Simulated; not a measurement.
# Screening candidate structures of Sc₆As

The calculation used DFT PBE, scalar-relativistic, plane waves, PAW. Each cell gets a short relaxation within its symmetry: 420 eV, a coarse mesh through Γ, smearing of 0.2 eV, at most 16 steps to 0.08 eV/Å and 0.8 GPa. No spin polarisation. Energies are free energies per atom, good to about 0.1 eV/atom between metallic cells, end volumes are rough, and groups of ends are read at 0.1 Å.

The candidates are structure types from databases with the species swapped, cells proposed by chemical analogy and random cells on Wyckoff sites, with guessed sizes.

| # | made from | sites | V start (Å³/atom) |
| --- | --- | --- | --- |
| 1 | random sites (Cmmm) | Sc 4j, 8o; As 2d | 18.6 |
| 2 | random sites (Fm-3m) | Sc 24e; As 4a | 19.9 |
| 3 | TcF6 cell (I4/mmm) | Sc 8i, 4e; As 2a | 25.6 |
| 4 | random sites (Cmmm) | Sc 8n, 2a, 2b; As 2d | 22.5 |
| 5 | random sites (F-43m) | Sc 4c, 4a, 16e; As 4d | 20.3 |
| 6 | proposed by analogy (P6_3/m) | Sc 6h, 6h; As 2c | 18.3 |
| 7 | random sites (Pm-3m) | Sc 6e; As 1a | 22.6 |
| 8 | random sites (F-43m) | Sc 24f; As 4d | 22.6 |
| 9 | random sites (P6/mmm) | Sc 2c, 3g, 1a; As 1b | 21.1 |
| 10 | random sites (P6) | Sc 6d; As 1a | 19.4 |
| 11 | GdB6 cell (Pm-3m) | Sc 6f; As 1a | 18.0 |
| 12 | random sites (Im-3m) | Sc 12d; As 2a | 21.5 |
| 13 | Ti6O cell (P-31m) | Sc 6k; As 1a | 21.9 |
| 14 | Zn6Mo cell (Fm-3m) | Sc 24d; As 4a | 20.1 |
| 15 | proposed by analogy (I4/mcm) | Sc 8h, 16k; As 4a | 18.3 |
| 16 | random sites (Cmmm) | Sc 8m, 4k; As 2c | 22.4 |
| 17 | MoF6 cell (Im-3m) | Sc 12e; As 2a | 25.6 |
| 18 | proposed by analogy (P-3m1) | Sc 2d, 2d, 2d; As 1a | 18.2 |
| 19 | random sites (P6/mmm) | Sc 6k; As 1b | 20.5 |
| 20 | random sites (P6/mmm) | Sc 6m; As 1a | 21.5 |
| 21 | random sites (I4/mmm) | Sc 8j, 4d; As 2b | 23.7 |
| 22 | random sites (P6/mmm) | Sc 3f, 3g; As 1a | 22.0 |

Question: Which candidates end lowest after the short relaxation, and how do the others rank?

Answer: The lowest end has space group I4/mcm (No. 140) and 23.5 Å³/atom; only candidate 15 reaches it. The lowest start before relaxing, candidate 6, ends close behind. 3 other ends lie within 0.1 eV/atom of it, so the top isn't resolved yet.

```csv
#,E start (eV/atom),E end (eV/atom),end group,V end (Å³/atom),finished,same end as
15,0.35,0.00,I4/mcm,23.5,yes,-
18,0.51,0.03,P-3m1,24.5,yes,-
6,0.28,0.04,P6_3/m,22.3,yes,-
13,0.38,0.06,P-31m,24.7,yes,-
9,2.39,0.15,P6/mmm,23.9,yes,-
14,0.48,0.35,Fm-3m,23.8,yes,-
8,1.06,0.37,Fm-3m,23.8,yes,14
10,3.28,0.43,P6/m,23.1,yes,-
1,5.44,0.45,Cmmm,27.7,yes,-
4,0.94,0.47,Cmmm,25.6,yes,-
20,3.19,0.55,P6/mmm,22.8,yes,-
16,0.87,0.65,Cmmm,24.6,yes,-
22,1.21,0.69,P6/mmm,25.6,yes,-
2,2.03,0.74,Fm-3m,32.4,yes,-
5,3.36,0.86,F-43m,32.7,yes,-
17,2.27,0.91,Im-3m,29.1,yes,-
3,2.21,0.91,Im-3m,28.9,yes,17
19,7.31,1.17,P6/mmm,23.9,stopped early,-
21,3.86,1.61,I4/mmm,50.9,stopped early,-
7,9.88,1.87,Pm-3m,81.3,stopped early,-
12,2.35,2.15,Im-3m,32.4,yes,-
11,4.36,2.27,Pm-3m,49.8,yes,-
```

Energies count from the lowest end; groups are read at 0.1 Å. Cells stopped early, at the step cap or the time limit, are upper bounds. Ends are matched loosely, so a merged end can be a slightly distorted copy, and ends listed apart can be strained forms of one structure.

A magnetic state wasn't ruled out in cells without spin, among them I4/mcm, P-3m1. The runs shown took about 26 CPU minutes on Intel(R) Xeon(R) Processor @ 2.70GHz, a shared host. Some structure types and database cells were kept out of the candidates from the start, so a known form may be missing.
